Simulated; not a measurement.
Ba₂CoWO₆: input and output

The input, for the program (plane waves, PAW):

```yaml
crystal:
  lattice:
    - [0.0, 3.956558, 3.956558]
    - [3.956558, 0.0, 3.956558]
    - [3.956558, 3.956558, 0.0]
  atoms:
    - { symbol: Ba, position: [0.25, 0.25, 0.25] }
    - { symbol: Ba, position: [0.75, 0.75, 0.75] }
    - { symbol: Co, position: [0.0, 0.0, 0.0] }
    - { symbol: W, position: [0.5, 0.5, 0.5] }
    - { symbol: O, position: [0.73797, 0.26203, 0.26203] }
    - { symbol: O, position: [0.26203, 0.73797, 0.26203] }
    - { symbol: O, position: [0.26203, 0.73797, 0.73797] }
    - { symbol: O, position: [0.73797, 0.26203, 0.73797] }
    - { symbol: O, position: [0.26203, 0.26203, 0.73797] }
    - { symbol: O, position: [0.73797, 0.73797, 0.26203] }
  symmetry: { tolerance: 0.0003 }
kpoints:
  mp_grid: { grid: [2, 2, 2], shift: [0, 0, 0] }
magnetization:
  spin_polarized: false
scf:
  occupations: { method: fermi_dirac, width: 0.0248 }
hamiltonian:
  pseudopotentials: { kind: paw }
  xc: hse06
basis:
  ecutwfc: 420
  fft_grid_basis: typed
output:
  forces: true
  stress: true
  eigenvalues: true
  bader: true
  populations: true
  elf: true
  write_potential: true
  volumetric_format: npy
  dos:
    e_range: [-12, 8]
    de: 0.05
    projected: { site_lists: { Ba: [Ba], Co: [Co], O: [O], W: [W] } }
    method: { smearing: { sigma: 0.1, scheme: gaussian } }
```

Excerpt of what it printed:

```
SCF iter   1: F=—  Δρ=4.49e-3  dr2=2.85e-2
SCF iter   2: F=—  Δρ=1.47e-3  dr2=2.79e-3  defer=1
SCF iter   3: F=—  Δρ=3.05e-4  dr2=6.54e-5
SCF iter   4: F=—  Δρ=1.20e-4  dr2=6.20e-6
SCF iter   5: F=—  Δρ=2.29e-5  dr2=2.78e-7
SCF iter   6: F=—  Δρ=5.70e-6  dr2=2.44e-8
SCF iter   7: F=—  Δρ=1.23e-6  dr2=1.91e-9
SCF iter   8: F=-30821.6131 eV  Δρ=3.53e-7  dr2=2.09e-10 (applied; sched 2.19e-12)
SCF iter   1: F=—  Δρ=1.44e-2  dr2=3.67e-1
SCF iter   2: F=—  Δρ=1.28e-2  dr2=2.98e-1
…
SCF iter   5: F=—  Δρ=1.52e-5  dr2=2.76e-6
SCF iter   6: F=—  Δρ=5.70e-5  dr2=3.66e-6
SCF iter   7: F=-30828.8391 eV  Δρ=7.29e-6  dr2=5.83e-8
hybrid outer 1: dexx = +6.435e-3 eV, tail = 2.14e-5 eV
SCF iter   1: F=—  Δρ=6.42e-6  dr2=1.39e-6
SCF iter   2: F=—  Δρ=3.76e-6  dr2=2.15e-7
SCF iter   3: F=—  Δρ=1.19e-5  dr2=1.24e-7
SCF iter   4: F=—  Δρ=1.69e-6  dr2=3.23e-9
SCF iter   5: F=-30828.8387 eV  Δρ=2.85e-7  dr2=4.22e-11 (applied; sched 1.00e-12)
hybrid outer 2: dexx = +9.460e-6 eV, tail = 2.42e-8 eV, Δε = 3.27e-3 eV (about 1.26e-4 eV left of the loop's levels), ΔF = 4.29e-5 eV/Å (tail 3.27e-4)
Free energy (F): -30828.8387 eV
Frozen-core exchange: fock
Harris-Foulkes:  -30828.8387 eV  (|F-HF|=9.20e-10)
Internal energy: -30828.8240 eV  (E = F + TS)
E sigma→0 (E₀):  -30828.8313 eV
Entropy (-TS):   -0.0148 eV (-1.476 meV/atom)
Fermi energy:    14.3809 eV
--- Per-component energies (eV) ---
  E_band       = -580.7858
  E_kinetic    = 2307.3888
  E_local      = -7290.0929  (includes V_loc(G=0)·N_el)
  E_nonlocal   = 860.2855
  E_hartree    = 2959.9020
  E_xc         = -968.0984
  E_vxc        = -1023.9282  (∫ρ·V_xc dr)
  E_exx        = -280.2489  (= α·E_x^exact, valence–valence)
  E_paw        = -21451.1687  (= ΣΔE_a)
  E_vpaw       = -793.7615  (= ΣTr[D̂ρ^β])
  E_aug_tail   = 0.0147  (compensation charges beyond the density's cutoff)
  E_ewald      = -6963.2165
  E_core_change = -3.5896  (= ΣΔE_core)
  E_smearing   = -0.0148  (= −TS)
--- Forces (eV/Å), atoms counted from 1 ---
  atom   1  Ba     0.0000     0.0000     0.0000
  atom   2  Ba     0.0000     0.0000     0.0000
  atom   3  Co     0.0000     0.0000     0.0000
  atom   4  W      0.0000     0.0000     0.0000
  atom   5  O     -1.3771     0.0000     0.0000
  atom   6  O      0.0000    -1.3771     0.0000
  atom   7  O      1.3771     0.0000     0.0000
  atom   8  O      0.0000     1.3771     0.0000
  atom   9  O      0.0000     0.0000    -1.3771
  atom  10  O      0.0000     0.0000     1.3771
--- Stress (GPa, compression-positive) ---
        9.4159       0.0000       0.0000
        0.0000       9.4159       0.0000
        0.0000       0.0000       9.4159
  P = ⅓ Tr σ = 9.4159 GPa (94.159 kbar)
```

Total energies depend on the potentials used, so only differences within one code and one set of settings carry meaning.

Origin: a known structure type with other elements, at an estimated volume, so it need not be a known compound. Caveats: the exchange threshold is loose for a stress; the SCF threshold is loose for a stress; no spin polarisation, so a magnetic state may lie lower; hybrid functional on a coarse k mesh; hybrid pressures are less sure with W, Ta, Re, Os or Al on these datasets.

Run time: the run behind this (10 atoms in its input) took 55 s on 2 threads (processor not recorded). The program was a development build.
